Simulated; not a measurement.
Input and output of a single-point calculation on ScAlN₂ as one 4-atom ordering (P3m1) on the wurtzite lattice (HSE06). The cell was relaxed with r2SCAN and then strained (biaxial -1.8 % in x and y, z held), with the atoms relaxed again with r2SCAN; k points keep the names of the unstrained zone.

```yaml
crystal:
  lattice:
    - [3.2624962484, 0.0, 0.0]
    - [-1.6312481242, 2.8254046309, 0.0]
    - [0.0, 0.0, 5.1666431314]
  atoms:
    - { symbol: Al, position: [0.3333333333, 0.6666666667, -0.00072089] }
    - { symbol: Sc, position: [0.6666666667, 0.3333333333, 0.4891839345] }
    - { symbol: "N", position: [0.3333333333, 0.6666666667, 0.3594554183] }
    - { symbol: "N", position: [0.6666666667, 0.3333333333, 0.9020815372] }
kpoints:
  mp_grid: { grid: [6, 6, 4] }
  band_path:
    path:
      - [0.0, 0.0, 0.0]
      - [0.5, 0.0, 0.0]
      - [0.3333333333, 0.3333333333, 0.0]
      - [0.0, 0.0, 0.5]
      - [0.5, 0.0, 0.5]
      - [0.3333333333, 0.3333333333, 0.5]
    npoints: 1
hamiltonian:
  xc: hse06
scf:
  occupations: { method: fixed }
  n_extra_bands: 5
output:
  forces: true
  stress: true
  eigenvalues: true
  write_density: true
  write_potential: true
  elf: true
  volumetric_format: npy
```

Some lines of the output have been replaced by numbered gaps.
```
Functional definition: HSE06
Crystal: 4 atoms, lattice volume = 47.625 Å³
[1]
Bands: 17, of which v1, the nominal top of the filled ones, is band 12 counted from 1 (11 counted from 0)
Symmetry: 6 space group operations
Space group: P3m1 (ITA 156)
k-points: 24 of 144 (time reversal used)
[warm-up without exact exchange]
SCF 1 stopped early in 3 iterations: F = -3446.910199 eV  dr2 = 1.96e-4
[exact exchange on]
Exchange kernel: α = 0.2500, screened, ω = 0.2079 Å⁻¹, Wigner–Seitz truncation, v(0) = 1044.6622 eV·Å³, q-mesh 6×6×4
SCF 2 stopped early in 7 iterations: F = -3447.614202 eV  dr2 = 1.47e-6
hybrid outer 1: dexx = +1.629e-2 eV, tail = 2.86e-5 eV
SCF 3 converged in 5 iterations: F = -3447.614061 eV  dr2 = 1.80e-9
hybrid outer 2: dexx = +8.111e-7 eV, tail = 1.29e-8 eV, Δε = 1.54e-3 eV, ΔF = 4.58e-3 eV/Å
NSCF: frozen V_eff on 6 k-points
Free energy (F): -3447.614061 eV
Fermi energy:    7.547682 eV
--- Forces (eV/Å), atoms counted from 1 ---
[2]
--- Stress (GPa, compression-positive) ---
        7.236340       0.000000       0.000000
        0.000000       7.236340       0.000000
        0.000000       0.000000       4.283700
  P = ⅓ Tr σ = 6.2521 GPa (62.521 kbar)
--- Band table (eV; the first three rows and the last of 24) ---
  k-point 0: bands = […, 3.0600, 5.8389, 5.8389, 6.8228, 6.8228, 6.9552, 12.1953, 14.3431, 14.3431, 16.0707, …]
  k-point 1: bands = […, 3.2098, 5.8016, 5.8016, 6.4005, 6.8402, 6.8402, 12.8921, 14.5181, 14.5181, 16.1631, …]
  k-point 2: bands = […, 3.4066, 5.7654, 5.7654, 5.8601, 6.8564, 6.8564, 13.8929, 14.7040, 14.7040, 15.2502, …]
  k-point 23: bands = […, 2.6519, 3.3877, 5.0248, 5.9803, 6.5083, 7.5477, 11.9786, 13.5194, 15.1949, 16.1118, …]
```

Problem. Fill in the blanks. They hold the forces, cutoff and plane waves at Γ.

Solution.
```
[1]
Basis set: ecut = 420 eV, 965 PW (Γ)
[2]
  atom   1  Al      0.00000      0.00000      0.05240
  atom   2  Sc      0.00000      0.00000    -0.05714
  atom   3  N       0.00000      0.00000      0.10282
  atom   4  N       0.00000      0.00000    -0.09801
```

With HSE06 the gap is 4.43 eV and direct, at H. Edges are sought over the mesh and the listed points. With the atoms held, the mean pressure is +6.3 GPa (compression positive). (The program warns that its thresholds are loose for a hybrid's stress.) The largest force is 0.10 eV/Å.

Command: `dft run input.yaml --threads 4 --pin off --max-ram 3686MiB --backend cpu --events-out ev --progress --plain --runs-dir out`.

Spin-unpolarised throughout. Whether this structure exists isn't addressed.

The meshes of the hybrids are coarse, so their gaps aren't converged to the digits shown.

Run time: the HSE06 single point behind this (4 atoms in its input) took 18 s of wall time on 4 threads (processor not recorded). The program was a development build.
